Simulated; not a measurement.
Computed with DFT PBE, scalar-relativistic, plane waves, PAW. Settings: cutoff 420 eV, Γ-centred meshes spaced at most about 0.3 Å⁻¹, and about 0.25 Å⁻¹ or finer for metals (2π included), Gaussian smearing. No spin polarisation.

Temperature and zero-point effects are left out.

Two relaxed structures of Ta3RhN4:

A. Space group Pm-3m (No. 221), cubic, a = 4.409 Å. Ta has 6 N at 2.20 Å, 4 Rh at 3.12 Å and 8 Ta at 3.12 Å; around Rh lie 6 N at 2.20 Å and 12 Ta at 3.12 Å; N on a site of symmetry m-3m has 6 Ta at 2.20 Å; N on a site of symmetry 4/mmm has 2 Rh at 2.20 Å and 4 Ta at 2.20 Å.

B. Space group P4/mmm (No. 123), tetragonal, a = 2.990 Å, c = 10.047 Å. Ta on a site of symmetry 4mm is surrounded by 1 N at 2.05 Å, 4 N at 2.26 Å, 4 Rh at 2.95 Å, 1 N at 2.97 Å and 4 Ta at 2.99 Å; around Ta on a site of symmetry 4/mmm lie 6 N at 2.11–2.18 Å and 4 Ta at 2.99 Å; around Rh lie 4 N at 2.11 Å, 2 N at 2.84 Å and 8 Ta at 2.95 Å; around N on a site of symmetry 4mm lie 5 Ta at 2.18–2.26 Å; N on a site of symmetry 4/mmm has 2 Ta at 2.05 Å and 4 Rh at 2.11 Å; 1 more site not described.

Question: Which is lower in energy, and by how much?

Answer: B is lower, by 44 meV/atom. A has Ta and Rh ordered on rock salt sites, space group Pm-3m (No. 221), 10.7 Å³/atom and no gap on its mesh; B has space group P4/mmm (No. 123), 11.2 Å³/atom and no gap. Counting N atoms around Rh and Ta (those within 1.25 times the shortest such distance or 1.15 times the sum of covalent radii; a plus sign parts nearer from farther groups; a slash parts the counts of unlike sites), A has Ta 6, Rh 6 and B has Ta 1+4/6, Rh 4. The lower one is the more open, so pressure narrows the difference. Both come from invented guesses.

These runs have no spin–orbit coupling, which can matter for Ta. Cells relaxed within their symmetry can be saddle points.
